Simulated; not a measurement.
input.yaml

```yaml
crystal:
  lattice:
    - [2.5709734941, 0.0, 0.0]
    - [-1.285486747, 2.2265283583, 0.0]
    - [0.0, 0.0, 4.7361908757]
  atoms:
    - { symbol: Zn, position: [0.3333333333, 0.6666666667, 0.25] }
    - { symbol: Zn, position: [0.6666666667, 0.3333333333, 0.75] }
hamiltonian:
  xc: lda
  pseudopotentials:
    kind: paw
    paw:
      Zn: "pseudopotentials/Zn.paw"
basis:
  ecutwfc: 500
  fft_grid_basis: typed
kpoints:
  mp_grid: { grid: [14, 14, 7], shift: [0, 0, 0] }
magnetization:
  spin_polarized: false
scf:
  occupations: { method: fermi_dirac, width: 0.1 }
  lower_state_search: "off"
output:
  stress: true
```

Output

```
Warning: the record states the generating functional pbe (its physics header spells it `PBE`), which answers neither for hamiltonian.xc's functional nor for the lda family's — results may be inconsistent (PPs are generated against a specific XC)
Engine: dft, x86_64-unknown-linux-gnu
Pseudopotentials: kind: paw
Pseudopotential: Zn, paw, valence charge 12, recommended cutoff 420 eV (normal) 
Functional definition: SPW92
  exchange = slater_x
  correlation = pw_c
Crystal: 2 atoms, lattice volume = 27.112 Å³
Basis set: ecut = 500 eV, 677 PW (Γ)
Bands: 16, of which v1, the nominal top of the filled ones, is band 12 counted from 1 (11 counted from 0)
Symmetry: 24 space group operations
Space group: P63/mmc (ITA 194), of the structure as read, at distance tolerance 3.0e-5 Å
k-points: 96 of 1372
Non-local potential: Zn, projectors of the file, l = 0: 2, l = 1: 2, l = 2: 3, l = 3: 1
PAW form: soft (Blöchl's): semilocal exchange-correlation on the pseudo side does not see the compensation charge
PAW frozen core: Zn, regenerated for the run's functional, and the local potential with it (the file was generated under x = pbe(κ = 0.804, μ = 0.2195149727645171), c = pbe(β = 0.06672455060314922))
PAW one-centre angular grid: Zn, 590 points (default); XC on 64 Gauss nodes
Initial density: superposition of atomic densities (neutral atoms: chi_scale 0, normalization atom), corrected by the library's trained network
Initial wavefunctions: pseudopotential atomic-orbital guess
Functional: x = slater, c = lda
SCF iter   1: F=—  HF=-6492.516653 eV  |F-HF|=—  |Δ(HF+E_count)|=         —  Δρ=5.89e-3  dr2=3.40e-3  ethr=1.77e-3  ⟨swp⟩=4.9  Hψ=7793  notcnv=0
SCF iter   2: F=—  HF=-6492.516117 eV  |F-HF|=—  |Δ(HF+E_count)|=   5.36e-4  Δρ=1.63e-3  dr2=4.78e-4  ethr=1.42e-5  ⟨swp⟩=2.0  Hψ=3649  notcnv=0
SCF iter   3: F=—  HF=-6492.515885 eV  |F-HF|=—  |Δ(HF+E_count)|=   2.32e-4  Δρ=1.33e-3  dr2=1.68e-4  ethr=1.99e-6  ⟨swp⟩=2.0  Hψ=2592  notcnv=0
SCF iter   4: F=—  HF=-6492.515878 eV  |F-HF|=—  |Δ(HF+E_count)|=   7.63e-6  Δρ=1.90e-4  dr2=3.91e-6  ethr=7.01e-7  ⟨swp⟩=1.0  Hψ=1536  notcnv=0
SCF iter   5: F=—  HF=-6492.515878 eV  |F-HF|=—  |Δ(HF+E_count)|=   2.48e-9  Δρ=2.89e-5  dr2=1.31e-7  ethr=1.63e-8  ⟨swp⟩=1.1  Hψ=1579  notcnv=0
SCF iter   6: F=-6492.515878 eV  HF=-6492.515878 eV  |F-HF|=4.27e-11  |Δ(HF+E_count)|=   1.38e-7  Δρ=2.64e-6  dr2=1.05e-9  ethr=4.17e-10  ⟨swp⟩=4.6  Hψ=5814  notcnv=0
SCF 1 converged in 6 iterations: F = -6492.515878 eV  dr2 = 1.05e-9
SCF converged after 6 iterations
Free energy (F): -6492.515878 eV
Harris-Foulkes:  -6492.515878 eV  (|F-HF|=4.27e-11)
Internal energy: -6492.502017 eV  (E = F + TS)
E sigma→0 (E₀):  -6492.508947 eV
Entropy (-TS):   -0.013861 eV (-6.930 meV/atom)
Fermi energy:    12.426717 eV
--- Per-component energies (eV) ---
  E_band       = 122.723370
  E_kinetic    = 265.324614
  E_local      = -2929.319225  (includes V_loc(G=0)·N_el)
  E_nonlocal   = 1225.596563
  E_hartree    = 1227.628572
  E_xc         = -273.921025
  E_vxc        = -110.587224  (∫ρ·V_xc dr)
  E_paw        = -3504.996569  (= ΣΔE_a)
  E_vpaw       = -783.547186  (= ΣTr[D̂ρ^β])
  E_aug_tail   = -0.000112  (compensation charges beyond the density's cutoff)
  E_ewald      = -2505.929118
  E_core_change = 3.114283  (= ΣΔE_core)
  E_smearing   = -0.013861  (= −TS)
  E_closure    = -0.000000  (closes the sum)
  Σ components = -6492.515878   (vs F -6492.515878, Δ=0.00e0)
--- Stress (GPa, compression-positive) ---
        0.632249       0.000000       0.000000
       -0.000000       0.632249       0.000000
        0.000000       0.000000      -1.102523
  P = ⅓ Tr σ = 0.0540 GPa (0.540 kbar)
```

Launched by

```sh
dft run input.yaml --threads 2 --pin off --max-ram 5120MiB --backend cpu --events-out ev --progress --plain --runs-dir out
```

On 2 threads of Intel(R) Xeon(R) Platinum 8488C (Sapphire Rapids) (shared host) this took about 1.4 s of wall time and 1.6 s of CPU time, with 0.46 GiB at the peak.
